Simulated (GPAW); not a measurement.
Set up this calculation in GPAW 26.7.0, as an ASE script.

```
Task                : single point
Functional          : PBE
Potentials or basis : GPAW PAW data sets (gpaw-data 1.2.1)
Cutoff              : 600 eV
Basis               : pw
k mesh              : 6 × 6 × 6
Occupations         : fermi-dirac, width 0.05 eV
Spin                : no spin polarisation
Hubbard terms       : V d U = 3 eV
Maxiter             : 150
```

The structure of VS2 lies in POSCAR:

```
VS2
1.0
   -1.7320781267      3.0000473181      5.5884030100
    3.4641562533      0.0000000000      5.5884030100
    1.7320781267      3.0000473181      0.0000000000
V S
2 4
Direct
    0.0000000000      0.0000000000      0.0000000000
    0.5000000000      0.5000000000      0.5000000000
    0.2926666667      0.9593333333      0.3740000000
    0.7926666667      0.4593333333      0.8740000000
    0.2073333333      0.5406666667      0.1260000000
    0.7073333333      0.0406666667      0.6260000000
```

The cell was built by a generator and isn't the measured one.

The input as run:

run.py

```python
from ase.dft.bandgap import bandgap
from ase.io import read, write
from ase.units import GPa
from gpaw import GPAW, PW

atoms = read('POSCAR')

calc = GPAW(mode=PW(600),
            xc='PBE',
            kpts={'size': (6, 6, 6), 'gamma': True},
            occupations={'name': 'fermi-dirac', 'width': 0.05},
            setups={'V': ':d,3.0'},
            nbands=45,
            convergence={'density': 1e-05, 'energy': 1e-05},
            maxiter=150,
            txt='gpaw.txt')
atoms.calc = calc
energy = atoms.get_potential_energy()
forces = atoms.get_forces()
stress = atoms.get_stress()
calc.write('gs.gpw')
write('result.traj', atoms)
print(f'Energy: {energy:.6f} eV')
print('Forces (eV/A):')
print(forces.round(4))
print('Stress (GPa):', (stress / GPa).round(3))
print('Fermi level:', round(calc.get_fermi_level(), 4), 'eV')
print(f'Gap: {bandgap(calc)[0]:.4f} eV, direct: {bandgap(calc, direct=True)[0]:.4f} eV')
```

Potentials or basis: GPAW PAW data sets (gpaw-data 1.2.1), pw.

Launch:

```sh
$ OMP_NUM_THREADS=1 python run.py
```

It gave:

```json
{"Pressure": "-7.8 GPa", "Largest force": "0.629 eV/Å", "Band gap on the k mesh": "none (metal or under the smearing width)"}
```

Caveat: the run has no spin polarisation; U without spin polarisation on a metal has little footing.

Wall time 17 min on 1 thread of Arm Neoverse V1, on a shared host, peak memory 0.47 GiB.
